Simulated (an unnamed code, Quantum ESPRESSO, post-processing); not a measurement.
# 1T-SrCl2, 1 layer in a field-effect set-up, part 5 of 7

Aim: where the induced charge goes and how the bands change when 1T-SrCl2, 1 layer is doped by a gate.

Quantum ESPRESSO 7.5; plane-wave DFT, PBE, PseudoDojo norm-conserving pseudopotentials; geometry by the unnamed code with PAW datasets.

So far. Step 7 (Ground state: charge -0.0556 e against a gate): The run needed 13 iterations to bring the estimated error under 1e-07 Ry. Step 8 (Density by pp.x): The density integrates to 24.056 electrons, as the 24.06 of the input ask.

## 11. Ground state: charge 0.0556 e against a gate

File g2.in:

```
&control
  prefix = 'g2'
  outdir = './out'
  pseudo_dir = './pseudo'
  calculation = 'scf'
  tprnfor = .true.
  tefield = .true.
  dipfield = .true.
  gate = .true.
/
&system
  ibrav = 0
  nat = 3
  ntyp = 2
  ecutwfc = 56
  ecutrho = 224
  occupations = 'smearing'
  smearing = 'fd'
  degauss = 0.004
  edir = 3
  emaxpos = 0.215711
  eopreg = 0.01
  eamp = 0.0
  zgate = 0.227711
  block = .true.
  block_1 = 0.14919
  block_2 = 0.306232
  block_height = 2.0
  tot_charge = 0.0556
  nbnd = 18
/
&electrons
  conv_thr = 1e-07
  mixing_beta = 0.4
  electron_maxstep = 120
  mixing_mode = 'local-TF'
  startingpot = 'file'
/
ATOMIC_SPECIES
  Cl  35.4500  Cl.dojo-sr-pbe-0.4.1-standard.upf
  Sr  87.6200  Sr.dojo-sr-pbe-0.4.1-standard.upf
CELL_PARAMETERS angstrom
  4.44633649874374 0.00000000000000 0.00000000000000
  -2.22316824937187 3.85064036168603 -0.00000000000000
  0.00000000000000 0.00000000000000 25.47084691020000
ATOMIC_POSITIONS crystal
  Cl  0.666666666667 0.333333333333 0.444946819158
  Sr  -0.000000000000 -0.000000000000 0.499999997951
  Cl  0.333333333333 0.666666666667 0.555053182891
K_POINTS automatic
  12 12 1 0 0 0
```

On the command line:

```console
$ cp -r out/g1.save out/g2.save
$ OMP_NUM_THREADS=1 mpirun -n 4 pw.x -nk 4 -in g2.in > g2.out
```

The program printed:

```text
[banner, memory and clock lines left out]
Program PWSCF v.7.5 starts
[...]
Message from routine setup:
[...]
number of electrons       =        23.94
     number of Kohn-Sham states=           18
     kinetic-energy cutoff     =      56.0000  Ry
     charge density cutoff     =     224.0000  Ry
[...]
number of k points=    19  Fermi-Dirac smearing, width (Ry)=  0.0040
[...]
Dense  grid:   166195 G-vectors     FFT dimensions: (  45,  45, 240)
[...]
The initial density is read from file :
[...]
Starting wfcs are   13 randomized atomic wfcs +    5 random wfcs
[...]
estimated scf accuracy    <       0.04385906 Ry
[...]
negative rho (up, down):  4.967E-04 0.000E+00
[...]
estimated scf accuracy    <       0.03071618 Ry
[...]
negative rho (up, down):  3.078E-03 0.000E+00
[...]
estimated scf accuracy    <       0.00583431 Ry
[...]
negative rho (up, down):  3.307E-03 0.000E+00
[...]
estimated scf accuracy    <       0.00153810 Ry
[...]
negative rho (up, down):  2.523E-03 0.000E+00
[...]
estimated scf accuracy    <       0.00056417 Ry
[...]
negative rho (up, down):  1.713E-03 0.000E+00
[...]
estimated scf accuracy    <       0.00025460 Ry
[...]
negative rho (up, down):  6.703E-05 0.000E+00
[...]
estimated scf accuracy    <       0.00016643 Ry
[...]
negative rho (up, down):  5.868E-04 0.000E+00
[...]
estimated scf accuracy    <       0.00012705 Ry
[...]
negative rho (up, down):  7.348E-04 0.000E+00
[...]
estimated scf accuracy    <       0.00019392 Ry
[...]
negative rho (up, down):  8.628E-04 0.000E+00
[...]
estimated scf accuracy    <       0.00014760 Ry
[...]
negative rho (up, down):  4.021E-04 0.000E+00
[...]
estimated scf accuracy    <       0.00007994 Ry
[...]
negative rho (up, down):  3.067E-04 0.000E+00
[...]
estimated scf accuracy    <       0.00005724 Ry
[...]
negative rho (up, down):  1.374E-04 0.000E+00
[...]
estimated scf accuracy    <       0.00000912 Ry
[...]
negative rho (up, down):  1.163E-04 0.000E+00
[...]
estimated scf accuracy    <       0.00000926 Ry
[...]
negative rho (up, down):  7.044E-05 0.000E+00
[...]
Total length         47.6516 bohr
[...]
estimated scf accuracy    <       0.00000018 Ry
[...]
Computed dipole along edir(3) :
[...]
Dipole                0.5410 Ry au,          1.3750 Debye
        Dipole field          0.0023 Ry au,
        Potential amp.       -0.2201 Ry
        Total length         47.6516 bohr
[...]
the Fermi energy is    -5.9761 ev
!    total energy              =    -132.36217054 Ry
     estimated scf accuracy    <       0.00000007 Ry
     smearing contrib. (-TS)   =      -0.00092014 Ry
     internal energy E=F+TS    =    -132.36125040 Ry
[...]
one-electron contribution =    -695.56254677 Ry
     hartree contribution      =     348.26732528 Ry
     xc contribution           =     -34.76744224 Ry
     ewald contribution        =     247.10266841 Ry
     electric field correction =       0.00124958 Ry
     gate field correction     =       2.59749534 Ry
     convergence has been achieved in  16 iterations
[...]
Total force =     0.008592     Total SCF correction =     0.000969
[...]
```

Hardware: 4 MPI ranks of Arm Neoverse V2, shared host.

Numbers from this step:

| Quantity | Value |
| --- | --- |
| Fermi energy | -5.976 eV |

## 12. Valence density

File g2.rho.in:

```
&inputpp
  prefix = 'g2'
  outdir = './out'
  filplot = 'g2.rho.dat'
  plot_num = 0
/
```

On the command line:

```console
$ OMP_NUM_THREADS=1 mpirun -n 4 pp.x -in g2.rho.in > g2.rho.out
```

Read from the output:

| Property | Result |
| --- | --- |
| electrons by integration | 23.94 e |

## 13. Potential by pp.x

plot_num = 11 writes the bare and Hartree potential. It leaves out exchange and correlation, which fade slowly, so it flattens close to the surface.

File g2.pot.in:

```
&inputpp
  prefix = 'g2'
  outdir = './out'
  filplot = 'g2.pot.dat'
  plot_num = 11
/
```

On the command line:

```console
$ OMP_NUM_THREADS=1 mpirun -n 4 pp.x -in g2.pot.in > g2.pot.out
```

Hardware: 4 MPI ranks.

## 14. Bands along a path: charge 0.0556 e against a gate

File g2.bands.in:

```
&control
  prefix = 'g2.bands'
  outdir = './out'
  pseudo_dir = './pseudo'
  calculation = 'bands'
  tefield = .true.
  dipfield = .true.
  gate = .true.
/
&system
  ibrav = 0
  nat = 3
  ntyp = 2
  ecutwfc = 56
  ecutrho = 224
  occupations = 'smearing'
  smearing = 'fd'
  degauss = 0.004
  edir = 3
  emaxpos = 0.215711
  eopreg = 0.01
  eamp = 0.0
  zgate = 0.227711
  block = .true.
  block_1 = 0.14919
  block_2 = 0.306232
  block_height = 2.0
  tot_charge = 0.0556
  nbnd = 18
/
&electrons
  conv_thr = 1e-07
  mixing_beta = 0.4
  electron_maxstep = 120
  mixing_mode = 'local-TF'
/
ATOMIC_SPECIES
  Cl  35.4500  Cl.dojo-sr-pbe-0.4.1-standard.upf
  Sr  87.6200  Sr.dojo-sr-pbe-0.4.1-standard.upf
CELL_PARAMETERS angstrom
  4.44633649874374 0.00000000000000 0.00000000000000
  -2.22316824937187 3.85064036168603 -0.00000000000000
  0.00000000000000 0.00000000000000 25.47084691020000
ATOMIC_POSITIONS crystal
  Cl  0.666666666667 0.333333333333 0.444946819158
  Sr  -0.000000000000 -0.000000000000 0.499999997951
  Cl  0.333333333333 0.666666666667 0.555053182891
K_POINTS crystal_b
4
  0.0000000000 0.0000000000 0.0000000000 14
  0.5000000000 0.0000000000 0.0000000000 14
  0.3333333333 0.3333333333 0.0000000000 14
  0.0000000000 0.0000000000 0.0000000000 1
```

On the command line:

```console
$ cp -r out/g2.save out/g2.bands.save
$ cp out/g2.xml out/g2.bands.xml
$ OMP_NUM_THREADS=1 mpirun -n 4 pw.x -nk 4 -in g2.bands.in > g2.bands.out
```

The program printed:

```text
[banner, memory and clock lines left out]
Program PWSCF v.7.5 starts
[citation notice left out]

[...]
Message from routine setup:
[...]
bravais-lattice index     =            0
     lattice parameter (alat)  =       8.4024  a.u.
     unit-cell volume          =    2942.8984 (a.u.)^3
     number of atoms/cell      =            3
     number of atomic types    =            2
     number of electrons       =        23.94
     number of Kohn-Sham states=           18
     kinetic-energy cutoff     =      56.0000  Ry
     charge density cutoff     =     224.0000  Ry
     Exchange-correlation= PBE
                           (   1   4   3   4   0   0   0)

[...]
PseudoPot. # 1 for Cl read from file:
     ./pseudo/Cl.dojo-sr-pbe-0.4.1-standard.upf
     Pseudo is Norm-conserving + core correction, Zval =  7.0
     Generated using ONCVPSP code by D. R. Hamann
     Using radial grid of 1028 points,  6 beta functions with:
                l(1) =   0
                l(2) =   0
                l(3) =   1
                l(4) =   1
                l(5) =   2
                l(6) =   2

     PseudoPot. # 2 for Sr read from file:
     ./pseudo/Sr.dojo-sr-pbe-0.4.1-standard.upf
     Pseudo is Norm-conserving + core correction, Zval = 10.0
     Generated using ONCVPSP code by D. R. Hamann
     Using radial grid of 1834 points,  6 beta functions with:
                l(1) =   0
                l(2) =   0
                l(3) =   1
                l(4) =   1
                l(5) =   2
                l(6) =   2

     atomic species   valence    mass     pseudopotential
     Cl                7.00    35.45000     Cl( 1.00)
     Sr               10.00    87.62000     Sr( 1.00)

      6 Sym. Ops. (no inversion) found

                                    s                        frac. trans.

      isym =  1     identity

 cryst.   s( 1) = (     1          0          0      )
                  (     0          1          0      )
                  (     0          0          1      )

 cart.    s( 1) = (  1.0000000  0.0000000  0.0000000 )
                  (  0.0000000  1.0000000  0.0000000 )
                  (  0.0000000  0.0000000  1.0000000 )

      isym =  2     120 deg rotation - cryst. axis [0,0,1]

 cryst.   s( 2) = (     0          1          0      )
                  (    -1         -1          0      )
                  (     0          0          1      )

 cart.    s( 2) = ( -0.5000000 -0.8660254  0.0000000 )
                  (  0.8660254 -0.5000000  0.0000000 )
                  (  0.0000000  0.0000000  1.0000000 )

      isym =  3     120 deg rotation - cryst. axis [0,0,-1]

 cryst.   s( 3) = (    -1         -1          0      )
                  (     1          0          0      )
                  (     0          0          1      )

 cart.    s( 3) = ( -0.5000000  0.8660254  0.0000000 )
                  ( -0.8660254 -0.5000000  0.0000000 )
                  (  0.0000000  0.0000000  1.0000000 )

      isym =  4     inv. 180 deg rotation - cart. axis [1,0,0]

 cryst.   s( 4) = (    -1          0          0      )
                  (     1          1          0      )
                  (     0          0          1      )

 cart.    s( 4) = ( -1.0000000  0.0000000  0.0000000 )
                  (  0.0000000  1.0000000  0.0000000 )
                  (  0.0000000  0.0000000  1.0000000 )

      isym =  5     inv. 180 deg rotation - cryst. axis [0,1,0]

 cryst.   s( 5) = (     1          1          0      )
                  (     0         -1          0      )
                  (     0          0          1      )

 cart.    s( 5) = (  0.5000000  0.8660254  0.0000000 )
                  (  0.8660254 -0.5000000  0.0000000 )
                  (  0.0000000  0.0000000  1.0000000 )

      isym =  6     inv. 180 deg rotation - cryst. axis [1,1,0]

 cryst.   s( 6) = (     0         -1          0      )
                  (    -1          0          0      )
                  (     0          0          1      )

 cart.    s( 6) = (  0.5000000 -0.8660254  0.0000000 )
                  ( -0.8660254 -0.5000000  0.0000000 )
                  (  0.0000000  0.0000000  1.0000000 )

[...]
number of k points=    43  Fermi-Dirac smearing, width (Ry)=  0.0040
[...]
Dense  grid:   166195 G-vectors     FFT dimensions: (  45,  45, 240)

     Adding charged plate to compensate the charge of the system - add_gatefield
     see PRB 89, 245406 (2014), works only for 2D systems perpendicular to z
                                i.e. 3rd lattice vector is (0,0,c)

        prefactor of the potential in [Ha a.u.]:     0.005714
               position of the gate within cell:     0.22771
         ion-gate + gate-gate contribution to the total energy:     2.597495
                         gate-gate contribution:     0.002549

        Adding potential to prevent charge spilling into region of the gate
        Potential is linearly increased and decreased within the first/last eopreg of block_size
        block_size =  0.15704 in units of unit cell length
        block_height =  2.00000 in Ry

     The potential is recalculated from file :
     ./out/g2.bands.save/charge-density

     Adding external electric field

     Computed dipole along edir(3) :
        Elec. dipole         -1.0854 Ry au,         -2.7588 Debye
        Ion. dipole          -1.0831 Ry au,         -2.7529 Debye
        Dipole                0.5410 Ry au,          1.3750 Debye
        Dipole field          0.0023 Ry au,

        Potential amp.       -0.2201 Ry
        Total length         47.6516 bohr

     Starting wfcs are   13 randomized atomic wfcs +    5 random wfcs

     Band Structure Calculation
     Davidson diagonalization with overlap

     Computing kpt #:     1  of    11 on this pool

     Computing kpt #:     2  of    11 on this pool

     Computing kpt #:     3  of    11 on this pool

     Computing kpt #:     4  of    11 on this pool

     Computing kpt #:     5  of    11 on this pool

     Computing kpt #:     6  of    11 on this pool

     Computing kpt #:     7  of    11 on this pool

     Computing kpt #:     8  of    11 on this pool

     Computing kpt #:     9  of    11 on this pool

     Computing kpt #:    10  of    11 on this pool
     c_bands:  1 eigenvalues not converged

     Computing kpt #:    11  of    11 on this pool

     ethr =  4.18E-10,  avg # of iterations = 84.0

     End of band structure calculation

          k = 0.0000 0.0000 0.0000 ( 20677 PWs)   bands (ev):

   -38.4756 -20.7061 -20.4400 -20.4400 -18.5831 -18.0467  -7.3091  -7.1064
    -7.1064  -6.2825  -6.2825  -6.1976  -0.2644   0.8011   0.8011   1.2071
     1.6794   1.8495

          k = 0.0357 0.0206 0.0000 ( 20715 PWs)   bands (ev):

   -38.4755 -20.7043 -20.4463 -20.4405 -18.5757 -18.0497  -7.3061  -7.1098
    -7.1036  -6.2948  -6.2863  -6.1926  -0.2384   0.7807   0.8157   1.2135
     1.6788   1.8585

[...]
```

Hardware: 4 MPI ranks.

Numbers from this step:

```
valence top, on the run's zero       : -6.109 eV
conduction bottom, on the run's zero : -0.2644 eV
gap by band count                    : 5.845 eV
```

Band numbers count within the set of bands kept for display. Electronic bands along the path, in eV, zero at the Fermi level; v1 is the highest filled band, c1 the lowest empty one:

```
  point     v4     v3     v2     v1    c1    c2    c3
      Γ  -1.13  -0.31  -0.31  -0.22  5.71  6.78  6.78
halfway  -1.01  -0.62  -0.46  -0.14  6.25  6.85  7.40
      M  -0.88  -0.62  -0.49  -0.34  6.06  7.42  8.20
halfway  -0.91  -0.67  -0.48  -0.36  6.37  7.27  7.56
      K  -1.06  -0.56  -0.52  -0.40  6.89  7.09  7.14
halfway  -1.02  -0.63  -0.52  -0.14  6.51  6.75  7.23
      Γ  -1.13  -0.31  -0.31  -0.22  5.71  6.78  6.78
```

The electronic bands as a text plot (rows in eV):

```
    8.0 |                 +++++++
    7.6 |          +++++++++++++ +++++      +++++++
    7.2 |     +++++ ++++        ++++++++++++       ++++++++
    6.8 |+++++++++++                  ++++++++++++++++++   ++++++
    6.4 |       +++++++         ++++++             ++++++++
    5.9 |  +++++       +++++++++                           +++++
    5.5 |++                                                     +
    5.1 |
    4.7 |
    4.3 |
    3.9 |
    3.5 |
    3.1 |
    2.7 |
    2.3 |
    1.8 |
    1.4 |
    1.0 |
    0.6 |
    0.2 |
   -0.2 |******************************** ***********************
   -0.6 |    ************************************************
   -1.0 |********************************************************
   -1.4 |********************************************************
         Γ                   M           K                      Γ
```

Along this path the valence top lies between K and Γ and the conduction bottom at Γ.

## 15. Induced charge

The planar mean oscillates, so the rows of the table below give means over windows of 1 Å about each position, cut where the curve ends. Its maxima inside the range that stand out by 2 % of the span (Å: e/Å³): 11.5: -1.0e-4, 12.5: 3.0e-5, 14.1: 5.5e-5. Its minima: 10.5: -0.00209, 11.9: -4.5e-4, 13.5: -3.7e-4, 14.8: -2.5e-4.

Planar mean against z; means over each step:

z (Å), planar mean (e/Å³) and a bar from the least value:
```
        6    0.00000 ##############################
        7    0.00000 ##############################
        8   -0.00002 ##############################
        9   -0.00019 #########################
       10   -0.00126 
       11   -0.00110 ####
       12   -0.00024 ########################
       13   -0.00014 ###########################
       14   -0.00012 ###########################
       15   -0.00016 ##########################
       16   -0.00001 ##############################
       17    0.00000 ##############################
       18    0.00000 ##############################
```

Table of running integral, electrons below z by z:

z (Å), running integral, electrons below z (e/Å²) and a bar from the least value:
```
      6.5    0.00000 ##############################
      7.0    0.00000 ##############################
      7.5    0.00000 ##############################
      8.0   -0.00001 ##############################
      8.5   -0.00002 ##############################
      9.0   -0.00008 #############################
      9.5   -0.00024 ############################
     10.0   -0.00068 ########################
     10.5   -0.00158 ###############
     11.0   -0.00242 ########
     11.5   -0.00257 ######
     12.0   -0.00276 ####
     12.5   -0.00281 ####
     13.0   -0.00282 ####
     13.5   -0.00297 ###
     14.0   -0.00306 ##
     14.5   -0.00308 ##
     15.0   -0.00319 #
     15.5   -0.00323 
     16.0   -0.00324 
     16.5   -0.00325 
     17.0   -0.00325 
     17.5   -0.00325 
     18.0   -0.00325 
     18.5   -0.00325 
     19.0   -0.00325 
     19.5   -0.00325 
     20.0   -0.00325 
     20.5   -0.00325 
     21.0   -0.00325 
     21.5   -0.00325 
     22.0   -0.00325 
     22.5   -0.00325 
     23.0   -0.00325 
     23.5   -0.00325 
     24.0   -0.00325 
     24.5   -0.00325 
     25.0   -0.00325
```

## 16. SCF with pw.x: charge -0.1391 e against a gate

g3.in, as its differences from the input of step 11:

```diff
@@ -1,3 +1,3 @@
 &control
-  prefix = 'g2'
+  prefix = 'g3'
   outdir = './out'
@@ -28,3 +28,3 @@
   block_height = 2.0
-  tot_charge = 0.0556
+  tot_charge = -0.1391
   nbnd = 18
```

On the command line:

```console
$ cp -r out/g2.save out/g3.save
$ OMP_NUM_THREADS=1 mpirun -n 4 pw.x -nk 4 -in g3.in > g3.out
```

The program printed:

```text
[banner, memory and clock lines left out]
Program PWSCF v.7.5 starts
[...]
Message from routine setup:
[...]
number of electrons       =        24.14
     number of Kohn-Sham states=           18
     kinetic-energy cutoff     =      56.0000  Ry
     charge density cutoff     =     224.0000  Ry
[...]
number of k points=    19  Fermi-Dirac smearing, width (Ry)=  0.0040
[...]
Dense  grid:   166195 G-vectors     FFT dimensions: (  45,  45, 240)
[...]
The initial density is read from file :
[...]
Starting wfcs are   13 randomized atomic wfcs +    5 random wfcs
[...]
negative rho (up, down):  3.330E-03 0.000E+00
[...]
estimated scf accuracy    <       0.18630277 Ry
[...]
negative rho (up, down):  1.544E-02 0.000E+00
[...]
estimated scf accuracy    <       0.12612819 Ry
[...]
negative rho (up, down):  1.524E-02 0.000E+00
[...]
estimated scf accuracy    <       0.01875039 Ry
[...]
negative rho (up, down):  1.436E-02 0.000E+00
[...]
estimated scf accuracy    <       0.00452203 Ry
[...]
negative rho (up, down):  8.194E-03 0.000E+00
[...]
estimated scf accuracy    <       0.00117116 Ry
[...]
negative rho (up, down):  6.429E-03 0.000E+00
[...]
estimated scf accuracy    <       0.00111520 Ry
[...]
negative rho (up, down):  2.831E-03 0.000E+00
[...]
estimated scf accuracy    <       0.00025622 Ry
[...]
negative rho (up, down):  1.318E-03 0.000E+00
[...]
estimated scf accuracy    <       0.00023867 Ry
[...]
negative rho (up, down):  2.062E-04 0.000E+00
[...]
estimated scf accuracy    <       0.00004432 Ry
[...]
negative rho (up, down):  3.197E-04 0.000E+00
[...]
estimated scf accuracy    <       0.00001216 Ry
[...]
negative rho (up, down):  2.323E-04 0.000E+00
[...]
estimated scf accuracy    <       0.00000498 Ry
[...]
negative rho (up, down):  2.945E-05 0.000E+00
[...]
estimated scf accuracy    <       0.00000082 Ry
[...]
negative rho (up, down):  2.378E-05 0.000E+00
[...]
Total length         47.6516 bohr
[...]
estimated scf accuracy    <       0.00000037 Ry
[...]
Computed dipole along edir(3) :
[...]
Dipole               -1.1742 Ry au,         -2.9846 Debye
        Dipole field         -0.0050 Ry au,
        Potential amp.        0.4779 Ry
        Total length         47.6516 bohr
[...]
the Fermi energy is     0.2921 ev
!    total energy              =    -140.07910537 Ry
     estimated scf accuracy    <       0.00000002 Ry
     smearing contrib. (-TS)   =      -0.00039492 Ry
     internal energy E=F+TS    =    -140.07871044 Ry
[...]
one-electron contribution =    -697.78021615 Ry
     hartree contribution      =     351.88621659 Ry
     xc contribution           =     -34.83951081 Ry
     ewald contribution        =     247.10266841 Ry
     electric field correction =       0.00588756 Ry
     gate field correction     =      -6.45375604 Ry
     convergence has been achieved in  14 iterations
[...]
Total force =     0.013631     Total SCF correction =     0.000338
[...]
```

This step gave:

```
Fermi energy : 0.2921 eV
```

(Continued in part 6 of 7.)

[Logs are printed without paths, hosts, clocks, repeated set-up lines and the standing remarks that a program may print on its own settings, such as how far it seeks lower states.]

[Hosts, paths, dates, database ids (printed as entryN), source tags and the programs' standing remarks are cut or masked in the printed files.]

[Maps of the electrostatic potential energy from the unnamed code leave out the sawtooth potential of an applied field or a dipole correction, so their vacuum need not be flat; planar profiles and work functions include it.]
